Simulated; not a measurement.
Theory: DFT PBE, scalar-relativistic, plane waves, PAW. Settings: cutoff 420 eV, Γ-centred meshes spaced at most about 0.3 Å⁻¹, and about 0.25 Å⁻¹ or finer for metals (2π included), Gaussian smearing. No spin polarisation.

Each guess is relaxed in cell and atoms at zero pressure, on a coarse mesh first where it starts far from rest and then on a converged one. The steps can't lower the symmetry of the start, but it can rise. Energies are static (0 K, no zero-point motion).

Two unrelaxed guesses for Ba2Be:

A.

```yaml
crystal:
  lattice:
    - [0.00000, 3.49622, 3.49622]
    - [3.49622, 0.00000, 3.49622]
    - [3.49622, 3.49622, 0.00000]
  atoms:
    - { symbol: Ba, position: [0.25000, 0.25000, 0.25000] }
    - { symbol: Ba, position: [0.75000, 0.75000, 0.75000] }
    - { symbol: Be, position: [0.00000, 0.00000, 0.00000] }
```

B.

```yaml
crystal:
  lattice:
    - [0.00000, 4.14841, 4.14841]
    - [4.14841, 0.00000, 4.14841]
    - [4.14841, 4.14841, 0.00000]
  atoms:
    - { symbol: Ba, position: [0.12500, 0.12500, 0.12500] }
    - { symbol: Ba, position: [0.62500, 0.12500, 0.12500] }
    - { symbol: Ba, position: [0.12500, 0.12500, 0.62500] }
    - { symbol: Ba, position: [0.12500, 0.62500, 0.12500] }
    - { symbol: Be, position: [0.50000, 0.50000, 0.50000] }
    - { symbol: Be, position: [0.75000, 0.75000, 0.75000] }
```

Task: Where do they end, and which end is lower?

Result: A ends lower, by 0.70 eV/atom. A: Fm-3m at 28.5 Å³/atom → Fm-3m (fluorite type) at 42.1 Å³/atom; B: Fd-3m at 23.8 Å³/atom → Fd-3m (cubic Laves (C15) type) at 41.8 Å³/atom. Counting all near atoms (those within 1.25 times the shortest distance at each site; a plus sign parts nearer from farther groups), the end of A has Ba 4+6, Be 8 and the end of B has Ba 6+6, Be 16. End of A. Conventional cell: a = 7.966 Å. Around Ba lie 4 Be at 3.45 Å and 6 Ba at 3.98 Å; around Be lie 8 Ba at 3.45 Å. End of B. Conventional cell: a = 10.012 Å. Ba has 6 Ba at 3.54 Å and 6 Be at 4.15 Å; around Be lie 12 Ba at 4.15 Å and 4 Be at 4.34 Å.

Cells without such a test can be saddle points. Shaken at random and relaxed again, the end of A came back. Neither end is the lowest form computed: that has space group I4/mcm (No. 140) and lies 46 meV/atom below the better end. Even the lowest of the cells shown lies +0.47 eV/atom against the elements. Some structure types and database cells were kept out of the candidates from the start, so a known form may be missing.
